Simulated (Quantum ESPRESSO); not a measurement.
The system is BeTeAs2.

```xyz
4
Lattice="3.5517 0.0000 0.0000 -1.7759 3.0759 0.0000 0.0000 0.0000 6.6357" Properties=species:S:1:pos:R:3 pbc="T T T"
Be    0.0000    0.0000    0.0000
Te    0.0000    0.0000    3.3179
As    0.0000    2.0506    1.6258
As    1.7759    1.0253    5.0100
```

The cell was built by a generator and needn't be a form met in nature.

A run of Quantum ESPRESSO 7.5 on this cell left the log below. Logs are shortened: lines on timing, memory, paths and dates and some standing lists are left out, and cuts for length are marked.

```text
This program is part of the open-source Quantum ESPRESSO suite
     for quantum simulation of materials; please cite
         "P. Giannozzi et al., J. Phys.:Condens. Matter 21 395502 (2009);
         "P. Giannozzi et al., J. Phys.:Condens. Matter 29 465901 (2017);
         "P. Giannozzi et al., J. Chem. Phys. 152 154105 (2020);
     in publications or presentations arising from this work. More details at

     Message from routine setup:
     using ibrav=0 with symmetry is DISCOURAGED, use correct ibrav instead

     G-vector sticks info
     --------------------
     sticks:   dense  smooth     PW     G-vecs:    dense   smooth      PW
     Sum        1369     673    199                76295    26975    4371

     Using Slab Decomposition

     bravais-lattice index     =            0
     lattice parameter (alat)  =       6.7118  a.u.
     unit-cell volume          =     489.2095 (a.u.)^3
     number of atoms/cell      =            4
     number of atomic types    =            3
     number of electrons       =        20.00
     number of Kohn-Sham states=           16
     kinetic-energy cutoff     =      55.0000  Ry
     charge density cutoff     =     440.0000  Ry
     scf convergence threshold =      8.0E-10
     mixing beta               =       0.5000
     number of iterations used =            8  plain     mixing
     Exchange-correlation= PBE
                           (   1   4   3   4   0   0   0)

     celldm(1)=   6.711787  celldm(2)=   0.000000  celldm(3)=   0.000000
     celldm(4)=   0.000000  celldm(5)=   0.000000  celldm(6)=   0.000000

     crystal axes: (cart. coord. in units of alat)
               a(1) = (   1.000000   0.000000   0.000000 )
               a(2) = (  -0.500000   0.866025   0.000000 )
               a(3) = (   0.000000   0.000000   1.868313 )

     reciprocal axes: (cart. coord. in units 2 pi/alat)
               b(1) = (  1.000000  0.577350 -0.000000 )
               b(2) = (  0.000000  1.154701  0.000000 )
               b(3) = (  0.000000 -0.000000  0.535242 )

     PseudoPot. # 1 for Be read from file:
     be_pbe_v1.4.uspp.F.UPF
     Pseudo is Ultrasoft, Zval =  4.0
     Generated by new atomic code, or converted to UPF format
     Using radial grid of  769 points,  6 beta functions with:
                l(1) =   0
[... 48 lines left out ...]
                       cart. coord. in units 2pi/alat
        k(    1) = (   0.0000000   0.0000000   0.0000000), wk =   0.0061728
        k(    2) = (   0.0000000   0.0000000   0.1338105), wk =   0.0123457
        k(    3) = (   0.0000000   0.0000000  -0.2676211), wk =   0.0061728
        k(    4) = (   0.0000000   0.1283001   0.0000000), wk =   0.0370370
        k(    5) = (   0.0000000   0.1283001   0.1338105), wk =   0.0370370
        k(    6) = (   0.0000000   0.1283001  -0.2676211), wk =   0.0370370
[... 35 lines left out ...]
        k(   42) = (  -0.1111111   0.4490502  -0.1338105), wk =   0.0740741
        k(   43) = (  -0.2222222   0.5132002  -0.1338105), wk =   0.0740741

     Dense  grid:    76295 G-vectors     FFT dimensions: (  45,  45,  90)

     Smooth grid:    26975 G-vectors     FFT dimensions: (  32,  32,  60)

     Initial potential from superposition of free atoms

     starting charge      19.9992, renormalised to      20.0000
     Starting wfcs are   17 randomized atomic wfcs

     Self-consistent Calculation

     iteration #  1     ecut=    55.00 Ry     beta= 0.50
     Davidson diagonalization with overlap
     ethr =  1.00E-02,  avg # of iterations =  4.3

     Threshold (ethr) on eigenvalues was too large:
     Diagonalizing with lowered threshold

     Davidson diagonalization with overlap
     ethr =  6.67E-04,  avg # of iterations =  1.3

     total energy              =     -90.89845699 Ry
     estimated scf accuracy    <       0.13180298 Ry
[... 50 lines left out ...]
     iteration #  9     ecut=    55.00 Ry     beta= 0.50
     Davidson diagonalization with overlap
     ethr =  4.53E-11,  avg # of iterations =  2.4

     End of self-consistent calculation

          k = 0.0000 0.0000 0.0000 (  3371 PWs)   bands (ev):

   -92.2620  -7.1128  -3.3992  -0.6265   6.5460   7.4672   7.4672   7.7207
     9.3227   9.3227  11.1128  11.6102  11.6102  13.0973  14.2781  14.2781
[... 208 lines left out ...]
   -92.2620  -3.9974  -2.0699  -1.4634   2.2851   3.1117   4.0661   5.3566
     6.6309   7.7481   9.5369  10.9696  12.3088  13.7241  15.3054  15.4684

     the Fermi energy is     9.4115 ev

!    total energy              =     -90.95746154 Ry
     estimated scf accuracy    <          2.4E-10 Ry
     smearing contrib. (-TS)   =      -0.00108852 Ry
     internal energy E=F+TS    =     -90.95637301 Ry

     The total energy is F=E-TS. E is the sum of the following terms:
     one-electron contribution =      -2.32231095 Ry
     hartree contribution      =       6.96242584 Ry
     xc contribution           =     -38.09883575 Ry
     ewald contribution        =     -57.49765216 Ry

     convergence has been achieved in   9 iterations

     Forces acting on atoms (cartesian axes, Ry/au):

     atom    1 type  1   force =     0.00000000    0.00000000    0.00000000
     atom    2 type  2   force =     0.00000000    0.00000000    0.00000000
     atom    3 type  3   force =     0.00000000   -0.00000000   -0.12591720
     atom    4 type  3   force =     0.00000000   -0.00000000    0.12591720

     Total force =     0.178074     Total SCF correction =     0.000009

     Computing stress (Cartesian axis) and pressure

          total   stress  (Ry/bohr**3)                   (kbar)     P=      154.36
   0.00114717  -0.00000000   0.00000000          168.75       -0.00        0.00
   0.00000000   0.00114717   0.00000000            0.00      168.75        0.00
   0.00000000   0.00000000   0.00085352            0.00        0.00      125.56

=------------------------------------------------------------------------------=
   JOB DONE.
=------------------------------------------------------------------------------=
```

Write the input and the command behind it.

Single point with PBE, no spin polarisation. The files as run (others can give the same):

pw.in
```
&CONTROL
  calculation = 'scf'
  prefix = 'pwscf'
  outdir = './tmp'
  pseudo_dir = './pseudo'
  tprnfor = .true.
  tstress = .true.
  disk_io = 'nowf'
/
&SYSTEM
  ibrav = 0
  nat = 4
  ntyp = 3
  ecutwfc = 55
  ecutrho = 440
  nbnd = 16
  occupations = 'smearing'
  smearing = 'fd'
  degauss = 0.00367493
/
&ELECTRONS
  conv_thr = 8d-10
  electron_maxstep = 120
  mixing_beta = 0.5
/
ATOMIC_SPECIES
Be     9.0122 be_pbe_v1.4.uspp.F.UPF
Te   127.6000 Te_pbe_v1.uspp.F.UPF
As    74.9216 As.pbe-n-rrkjus_psl.0.2.UPF
CELL_PARAMETERS angstrom
   3.5517248200    0.0000000000    0.0000000000
  -1.7758624100    3.0758839200    0.0000000000
   0.0000000000    0.0000000000    6.6357349700
ATOMIC_POSITIONS crystal
Be     0.0000000000    0.0000000000    0.0000000000
Te     0.0000000000    0.0000000000    0.5000000000
As     0.3333333300    0.6666666700    0.2450000000
As     0.6666666700    0.3333333300    0.7550000000
K_POINTS automatic
9 9 4 0 0 0
```

Potentials or basis: SSSP 1.3 efficiency PBE.
Run with:
```sh
$ OMP_NUM_THREADS=1 pw.x -in pw.in > pw.out
```

Caveat: so large a pressure means that the cell lies far from this level's equilibrium, or that cutoff or potentials fall short; forces of over 1 eV/Å show positions far from the minimum, so gaps and moduli don't describe the material at rest.

Run time: the PBE single point behind this (4 atoms in its input) needed 39 s of wall time on one thread of Arm Neoverse V1. The host was shared, so the time is rough.
